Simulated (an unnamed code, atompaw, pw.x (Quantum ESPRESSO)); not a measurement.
**From atom to crystal: PAW (atompaw) potential for hydrogen**

* Element: hydrogen (H)
* Generator: atompaw 4.2.0.5
* Type: PAW
* Functional: PBEsol
* Relativity: scalar-relativistic
* Frozen core: none
* Valence charge: 1
* Reference configuration: 1s1
* Partial waves: 1s (bound): rc 1.70 bohr; 1s channel at 0.1 Ry: rc 1.70 bohr; 2p channel at -0.05 Ry: rc 1.65 bohr; 2p channel at 1.65 Ry: rc 1.70 bohr
* Local potential: troulliermartins scheme with l = 2 at 0.5 Ry, radius 1.50 bohr
* Core correction: none
* Augmentation charge: besselshape compensation charge, radius 1.70 bohr; PAW radius 1.70 bohr; waves and projectors: custom rrkj gramschmidtortho

Crystal test: fcc H in pw.x 7.5, no spin, 18³ k-points, Fermi–Dirac smearing 0.01 Ry, cutoffs 40/400 Ry. The lattice is a test structure that the element need not adopt, and mesh and smearing are coarse.

pw.x input:

```
&control
  calculation='scf', prefix='x', pseudo_dir='./', outdir='./tmp', tstress=.true., disk_io='none'
/
&system
  ibrav=0, nat=1, ntyp=1, ecutwfc=40, ecutrho=400, nbnd=7,
  occupations='smearing', smearing='fd', degauss=0.01
/
&electrons
  conv_thr=1e-09, mixing_beta=0.4, electron_maxstep=70
/
ATOMIC_SPECIES
H 1.0 H.UPF
CELL_PARAMETERS angstrom
  0.00000000 1.13405855 1.13405855
  1.13405855 0.00000000 1.13405855
  1.13405855 1.13405855 0.00000000
ATOMIC_POSITIONS crystal
H 0.0000 0.0000 0.0000
K_POINTS automatic
18 18 18 0 0 0
```

```bash
pw.x < H.scf.in > H.scf.out
```

Problem. How does the run end?

Solution. It converges; the pressure is -0.33 GPa against -0.10 GPa from all-electron LAPW. The largest radius (1.70 bohr) exceeds half the bond length (1.52 bohr), so the spheres overlap, which is one possible source of error among others. The log shows:

```
Message from routine setup:
     using ibrav=0 with symmetry is DISCOURAGED, use correct ibrav instead
     lattice parameter (alat)  =       3.0307  a.u.
     unit-cell volume          =      19.6849 (a.u.)^3
     number of electrons       =         1.00
     number of Kohn-Sham states=            7
     kinetic-energy cutoff     =      40.0000  Ry
     charge density cutoff     =     400.0000  Ry
     scf convergence threshold =      1.0E-09
     Exchange-correlation= SLA PW PSX PSC
     number of k points=   195  Fermi-Dirac smearing, width (Ry)=  0.0100
     iteration #  1     ecut=    40.00 Ry     beta= 0.40
     total energy              =      -1.07206217 Ry
     estimated scf accuracy    <       0.00000685 Ry
     iteration #  2     ecut=    40.00 Ry     beta= 0.40
     total energy              =      -1.07176363 Ry
     estimated scf accuracy    <       0.00000222 Ry
     iteration #  3     ecut=    40.00 Ry     beta= 0.40
     total energy              =      -1.07176193 Ry
     estimated scf accuracy    <       0.00000017 Ry
     iteration #  4     ecut=    40.00 Ry     beta= 0.40
     total energy              =      -1.07176199 Ry
     estimated scf accuracy    <       0.00000001 Ry
     iteration #  5     ecut=    40.00 Ry     beta= 0.40
     the Fermi energy is     4.0988 ev
!    total energy              =      -1.07176199 Ry
     estimated scf accuracy    <          8.3E-12 Ry
     smearing contrib. (-TS)   =      -0.00044581 Ry
     convergence has been achieved in   5 iterations
          total   stress  (Ry/bohr**3)                   (kbar)     P=       -3.25
     Message from routine punch:
     Nothing written, as per user request (disk_io='none')
```

Timing: one of the runs behind this, made with atompaw, took 0.28 s on one thread of Intel Xeon 6975P-C. The command was `atompaw < H.input > H.log`. The host was shared with other jobs.
